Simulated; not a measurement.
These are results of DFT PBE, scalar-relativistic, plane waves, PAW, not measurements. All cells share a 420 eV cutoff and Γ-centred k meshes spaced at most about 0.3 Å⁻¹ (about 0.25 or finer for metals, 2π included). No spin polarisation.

Temperature and zero-point effects are left out.

Compare these two cells of Ta₂Ru₃, each relaxed at this level.

A.

```
Ta Ru
1.0
     2.84473    0.00000    0.00000
    -1.42236    2.46361    0.00000
     0.00000    0.00000   22.22082
Ta Ru
4 6
Cartesian
  1.4224 0.8212 2.2303
  1.4224 0.8212 6.6928
  1.4224 0.8212 15.5281
  1.4224 0.8212 19.9905
  0.0000 1.6424 0.0000
  0.0000 1.6424 4.4692
  0.0000 1.6424 9.0430
  0.0000 1.6424 13.1778
  0.0000 1.6424 17.7516
  1.4224 0.8212 11.1104
```

B.

```
Ta Ru
1.0
    -1.39307    1.39307   10.09853
     1.39307   -1.39307   10.09853
     1.39307    1.39307  -10.09853
Ta Ru
2 3
Direct
  0.80820 0.80820 0.00000
  0.19180 0.19180 0.00000
  0.58855 0.58855 0.00000
  0.00000 0.00000 0.00000
  0.41145 0.41145 0.00000
```

**Question.** Which form is favoured at zero pressure, and by what margin per atom?

**Answer.** A is lower, by 17 meV/atom. A has Ta and Ru ordered on hcp sites, space group P-6m2 (No. 187), 15.6 Å³/atom and no gap on its mesh; B has Ta and Ru ordered on fcc sites, space group I4/mmm (No. 139), 15.7 Å³/atom and no gap. Even the lower one lies +0.04 eV/atom against the reference forms of the elements (uncorrected), so neither is stable at this level. In A, Ta on its first site is surrounded by 6 Ru at 2.77–2.78 Å and 6 Ta at 2.84 Å; around Ta on its second site lie 6 Ru at 2.76–2.87 Å and 6 Ta at 2.84 Å; Ru on a site of symmetry -6m2 is surrounded by 6 Ta at 2.77 Å and 6 Ru at 2.84 Å; 3 more sites not described. In B, Ta has 4 Ta at 2.79 Å, 4 Ru at 2.87 Å and 4 Ta at 3.07 Å; Ru on a site of symmetry 4mm has 8 Ru at 2.66–2.79 Å and 4 Ta at 2.87 Å; around Ru on a site of symmetry 4/mmm lie 12 Ru at 2.66–2.79 Å. Both come from invented guesses.

For metals, differences of a few meV/atom aren't resolved. Spin–orbit coupling, which can matter for Ta, is left out. Cells relaxed within their symmetry can be saddle points.
